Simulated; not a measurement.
input.yaml

```yaml
crystal:
  lattice:
    - [2.4348961957, 0.0, 0.0]
    - [-1.2174480979, 2.108681961, 0.0]
    - [0.0, 0.0, 3.8465712799]
  atoms:
    - { symbol: Fe, position: [0.3333333333, 0.6666666667, 0.25] }
    - { symbol: Fe, position: [0.6666666667, 0.3333333333, 0.75] }
hamiltonian:
  xc: r2scan
  pseudopotentials:
    kind: paw
    paw:
      Fe: "pseudopotentials/Fe.paw"
basis:
  ecutwfc: 500
  fft_grid_basis: typed
kpoints:
  mp_grid: { grid: [17, 17, 9], shift: [0, 0, 0] }
magnetization:
  spin_polarized: false
scf:
  occupations: { method: fermi_dirac, width: 0.1 }
  lower_state_search: "off"
output:
  stress: true
```

and its output:

```
Engine: dft, x86_64-unknown-linux-gnu
Pseudopotentials: kind: paw
Pseudopotential: Fe, paw, valence charge 16, recommended cutoff 500 eV (meta_gga) 
Functional definition: r2SCAN
  parameter k0 = 0.174
  parameter k1 = 0.065
  parameter a1 = 4.9479
  exchange = r2scan_x(k0 = k0, k1 = k1, a1 = a1)
  correlation = r2scan_c
Crystal: 2 atoms, lattice volume = 19.750 Å³
Basis set: ecut = 500 eV, 525 PW (Γ), exchange–correlation on 72×72×120 points (64 copies of the dense FFT grid, shifted against one another)
Bands: 20, of which v1, the nominal top of the filled ones, is band 16 counted from 1 (15 counted from 0)
Symmetry: 24 space group operations
Space group: P63/mmc (ITA 194), of the structure as read, at distance tolerance 2.7e-5 Å
k-points: 165 of 2601
Non-local potential: Fe, projectors of the file, l = 0: 3, l = 1: 2, l = 2: 3, l = 3: 1
PAW form: soft (Blöchl's): semilocal exchange-correlation on the pseudo side does not see the compensation charge
PAW frozen core: Fe, regenerated for the run's functional (the file was generated under x = pbe(κ = 0.804, μ = 0.2195149727645171), c = pbe(β = 0.06672455060314922))
PAW one-centre angular grid: Fe, 590 points (default); XC on 160 Gauss nodes
Initial density: superposition of atomic densities (neutral atoms: chi_scale 0, normalization atom), corrected by the library's trained network
Initial wavefunctions: pseudopotential atomic-orbital guess
Functional: x = r2scan, c = r2scan; τ floored in thin density (d = 2e-4 eV/Å³)
SCF iter   1: F=-8970.488684 eV  HF=-8970.400021 eV  |F-HF|=8.87e-2  |Δ(HF+E_count)|=         —  Δρ=9.69e-3  dr2=9.84e-3  dr2_τ=1.02e-1  ethr=1.77e-3  ⟨swp⟩=5.2  Hψ=29970  notcnv=0  defer=70
automatic band count: the SCF goes on with 24 bands, as 20 were too few: the levels above may hold too much charge
SCF iter   2: F=-8970.502007 eV  HF=-8970.509537 eV  |F-HF|=7.53e-3  |Δ(HF+E_count)|=   1.10e-1  Δρ=1.14e-2  dr2=1.33e-2  dr2_τ=2.01e-4  ethr=3.07e-5  ⟨swp⟩=2.0  Hψ=9748  notcnv=0  defer=138
SCF iter   3: F=-8970.508845 eV  HF=-8970.508044 eV  |F-HF|=8.02e-4  |Δ(HF+E_count)|=   1.49e-3  Δρ=2.75e-3  dr2=4.10e-4  dr2_τ=6.04e-5  ethr=3.07e-5  ⟨swp⟩=2.1  Hψ=6844  notcnv=0  defer=138
SCF iter   4: F=-8970.508818 eV  HF=-8970.509008 eV  |F-HF|=1.90e-4  |Δ(HF+E_count)|=   9.64e-4  Δρ=1.34e-3  dr2=2.25e-4  dr2_τ=2.15e-6  ethr=1.28e-6  ⟨swp⟩=2.1  Hψ=6109  notcnv=0  defer=138
SCF iter   5: F=-8970.508950 eV  HF=-8970.508967 eV  |F-HF|=1.80e-5  |Δ(HF+E_count)|=   4.01e-5  Δρ=4.51e-4  dr2=2.27e-5  dr2_τ=1.59e-7  ethr=7.03e-7  ⟨swp⟩=2.9  Hψ=7325  notcnv=0  defer=138
SCF iter   6: F=-8970.508952 eV  HF=-8970.508955 eV  |F-HF|=3.38e-6  |Δ(HF+E_count)|=   1.26e-5  Δρ=1.88e-4  dr2=4.08e-6  dr2_τ=9.05e-8  ethr=7.09e-8  ⟨swp⟩=1.7  Hψ=4770  notcnv=0  defer=138
SCF iter   7: F=-8970.508954 eV  HF=-8970.508954 eV  |F-HF|=1.79e-7  |Δ(HF+E_count)|=   6.82e-7  Δρ=4.39e-5  dr2=2.27e-7  dr2_τ=5.24e-9  ethr=1.28e-8  ⟨swp⟩=2.6  Hψ=5178  notcnv=0  defer=138
SCF iter   8: F=-8970.508954 eV  HF=-8970.508954 eV  |F-HF|=5.28e-11  |Δ(HF+E_count)|=   3.19e-8  Δρ=1.62e-6  dr2=8.20e-11  dr2_τ=1.68e-10  ethr=3.13e-10  ⟨swp⟩=4.8  Hψ=13594  notcnv=0
SCF 1 converged in 8 iterations: F = -8970.508954 eV  dr2 = 8.20e-11
SCF converged after 8 iterations
Free energy (F): -8970.508954 eV
Harris-Foulkes:  -8970.508954 eV  (|F-HF|=5.28e-11)
Internal energy: -8970.430582 eV  (E = F + TS)
E sigma→0 (E₀):  -8970.469768 eV
Entropy (-TS):   -0.078372 eV (-39.186 meV/atom)
Fermi energy:    21.712713 eV
--- Per-component energies (eV) ---
  E_band       = -373.398559
  E_kinetic    = 712.969183
  E_local      = -3775.124667  (includes V_loc(G=0)·N_el)
  E_nonlocal   = 430.373171
  E_hartree    = 1603.575604
  E_xc         = -230.575041
  E_vxc        = -342.739271  (∫ρ·V_xc dr)
  E_paw        = -2749.358397  (= ΣΔE_a)
  E_vpaw       = -630.864330  (= ΣTr[D̂ρ^β])
  E_aug_tail   = 0.000584  (compensation charges beyond the density's cutoff)
  E_vtau       = 24.835221  (kinetic-family band-sum trace: ∫τ·v_τ [+ j·A + Jᵃ·Aᵃ] dr)
  E_ewald      = -4961.712069
  E_core_change = -0.578950  (= ΣΔE_core)
  E_smearing   = -0.078372  (= −TS)
  E_closure    = 0.000000  (closes the sum)
  Σ components = -8970.508954   (vs F -8970.508954, Δ=0.00e0)
--- Stress (GPa, compression-positive) ---
       -0.073535       0.000000       0.000000
        0.000000      -0.073535       0.000000
        0.000000       0.000000       0.107230
  P = ⅓ Tr σ = -0.0133 GPa (-0.133 kbar)
```

Launched by

```sh
dft run input.yaml --threads 1 --pin off --max-ram 3584MiB --backend cpu --events-out ev --progress --plain --runs-dir out
```

On 1 thread of Intel(R) Xeon(R) Platinum 8259CL CPU @ 2.50GHz (Skylake/Cascade Lake) (shared host) this took about 18 s of wall time and 17 s of CPU time.
